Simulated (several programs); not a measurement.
## Many methods on one cell: Ga2SbAs (ordering on zincblende)

Ga2SbAs, ordered on the zincblende lattice (P-4m2) with 4 atoms a cell, relaxed with r2SCAN in the unnamed code, was computed with several methods. Space group P-4m2 (No. 115), tetragonal; a = 4.178 Å, c = 5.897 Å in the conventional setting, 25.74 Å³ an atom. Around As lie 4 Ga at 2.50 Å; around Ga lie 2 As at 2.50 Å and 2 Sb at 2.62 Å; around Sb lie 4 Ga at 2.62 Å. The calculation is spin-unpolarised, and the structure need not be a phase that has been made.

```cif
data_structure
_symmetry_space_group_name_H-M 'P-4m2'
_symmetry_Int_Tables_number 115
_cell_length_a 4.1783
_cell_length_b 4.1783
_cell_length_c 5.8968
_cell_angle_alpha 90.000
_cell_angle_beta 90.000
_cell_angle_gamma 90.000
_cell_volume 102.95
loop_
_atom_site_label
_atom_site_type_symbol
_atom_site_symmetry_multiplicity
_atom_site_Wyckoff_symbol
_atom_site_fract_x
_atom_site_fract_y
_atom_site_fract_z
_atom_site_occupancy
As1 As 1 a 0.00000 0.00000 0.00000 1
Ga1 Ga 2 g 0.00000 0.50000 0.76708 1
Sb1 Sb 1 c 0.50000 0.50000 0.50000 1
```

Gaps and times are for a single point on this cell; volume and bulk modulus come from each method's own relaxation or energy curve at fixed shape, which is too stiff where a cell has free coordinates or axes. Times are rough, from shared hosts (Arm Neoverse V2), and each method has its own mesh and cell size. A double dagger marks a value from a curve with shape and coordinates held. A star marks a curve whose lowest point is an end point. PM6 (MOPAC), PM7 (MOPAC), GFN1-xTB (tblite), GFN2-xTB (tblite) treat a cluster of cells at its zone centre, which samples few k points: where these miss a band edge, the gap comes out too large for that reason alone. Gaps from k meshes are read at a limited set of points (mesh, symmetry points, PBE's band edges), so each method's own least gap may be somewhat smaller. xTB and the PM methods were fitted mostly to molecules, and can miss a solid's gap by electronvolts. Minimal bases can be far off for gaps. Times of the plane-wave ladder aren't listed, since it ran on unlike processors and cards. d marks a direct gap, i an indirect one (no mark: not told apart), a dash a value that wasn't computed or didn't pass its checks.

```json
{"method": "light PBE (260 eV and a coarse mesh)", "kind": "light plane-wave", "gap (eV)": "0", "own volume (Å³/atom)": "–", "bulk modulus (GPa)": "–", "atoms computed": "4", "processor time": "1.8 s"}
{"method": "GFN1-xTB (tblite)", "kind": "tight binding", "gap (eV)": "0", "own volume (Å³/atom)": "28.69*‡", "bulk modulus (GPa)": "53*‡", "atoms computed": "cluster", "processor time": "–"}
{"method": "PM6 (MOPAC)", "kind": "semi-empirical", "gap (eV)": "4.46", "own volume (Å³/atom)": "–", "bulk modulus (GPa)": "–", "atoms computed": "cluster", "processor time": "–"}
{"method": "PM7 (MOPAC)", "kind": "semi-empirical", "gap (eV)": "5.42", "own volume (Å³/atom)": "–", "bulk modulus (GPa)": "–", "atoms computed": "cluster", "processor time": "–"}
{"method": "GFN2-xTB (tblite)", "kind": "tight binding", "gap (eV)": "0.01", "own volume (Å³/atom)": "–", "bulk modulus (GPa)": "–", "atoms computed": "cluster", "processor time": "–"}
{"method": "PBE/single zeta (GPAW)", "kind": "small basis", "gap (eV)": "0", "own volume (Å³/atom)": "–", "bulk modulus (GPa)": "–", "atoms computed": "4", "processor time": "–"}
{"method": "PBE/SZV (CP2K)", "kind": "small basis", "gap (eV)": "0.23 d", "own volume (Å³/atom)": "–", "bulk modulus (GPa)": "–", "atoms computed": "4", "processor time": "–"}
{"method": "PBE", "kind": "semilocal", "gap (eV)": "0", "own volume (Å³/atom)": "26.82", "bulk modulus (GPa)": "51‡", "atoms computed": "4", "processor time": "–"}
{"method": "PBE/DZVP (CP2K)", "kind": "small basis", "gap (eV)": "0", "own volume (Å³/atom)": "–", "bulk modulus (GPa)": "–", "atoms computed": "4", "processor time": "–"}
{"method": "r2SCAN", "kind": "semilocal", "gap (eV)": "0.26 d", "own volume (Å³/atom)": "25.74", "bulk modulus (GPa)": "61‡", "atoms computed": "4", "processor time": "–"}
{"method": "PBE+SOC", "kind": "semilocal", "gap (eV)": "0.03 i", "own volume (Å³/atom)": "–", "bulk modulus (GPa)": "–", "atoms computed": "4", "processor time": "–"}
{"method": "HSE06", "kind": "hybrid", "gap (eV)": "0.63 d", "own volume (Å³/atom)": "–", "bulk modulus (GPa)": "–", "atoms computed": "4", "processor time": "–"}
```

Against HSE06 (0.63 eV) and with closed or daggered gaps left aside, the nearest gap at the points sampled is that of r2SCAN (-0.37 eV) and the farthest that of PM7 (MOPAC) (+4.79 eV). HSE06 is only a yardstick of convenience, and nearness to it can be luck.

Volumes against r2SCAN's: PBE +4.2 %.

With PBE the bands overlap or touch, or nearly. Semilocal functionals can close a real gap, so this doesn't show a metal; small gaps of other methods may in turn close between the points read or with spin-orbit coupling, and the solid may be a semimetal.

Only the rows marked +SOC include spin-orbit coupling.
